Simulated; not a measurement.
**Notes on OsO₂**

```
Os O
1.0
     4.74466    0.00000    0.00000
     0.00000    4.74466    0.00000
     0.00000    0.00000    3.11891
Os O
2 4
Direct
  0.00000 0.00000 0.00000
  0.50000 0.50000 0.50000
  0.30400 0.30400 0.00000
  0.69600 0.69600 0.00000
  0.80400 0.19600 0.50000
  0.19600 0.80400 0.50000
```

Single point with r2SCAN, with U_eff = 1.25 eV on Os d (all-electron-ortho-atomic projectors), spin-orbit coupling. Cutoff 500 eV, PAW datasets, 4×4×6 Γ-centred k mesh, fermi-dirac filling (width 0.0113 eV).

The state carries no moments; the state need not be the lowest.

(1) Which element gives electrons and which takes them?

(2) What does the stress say?

(3) Are the atoms at rest?

(4) Is there a gap?

Origin: a known structure type with other elements, at an estimated volume, so it need not be a known compound. Caveats: started without moments under time reversal, so no moment could form; the k mesh is coarse if the cell is a metal; atoms or cell far from equilibrium.

## Answers

(1) Bader charges in e: Os +2.00, O -1.00. In the mean Os gives up most and O takes most.

(2) The pressure is -18.0 GPa (compression positive), so with the atoms held at these fractions the cell would first shrink. The principal stresses -22.8, -22.8, -8.4 GPa differ, so its shape would change too.

(3) Nearly at rest: the largest force is 0.042 eV/Å.

(4) It is a metal, with about 2.5 states/eV a cell as the mean within 0.25 eV of the Fermi level, mostly Os d (72 %) and O p (25 %).

Timing: the run behind this (6 atoms in its input) took 73 s of wall time on 2 threads (processor not recorded). The program was a development build.
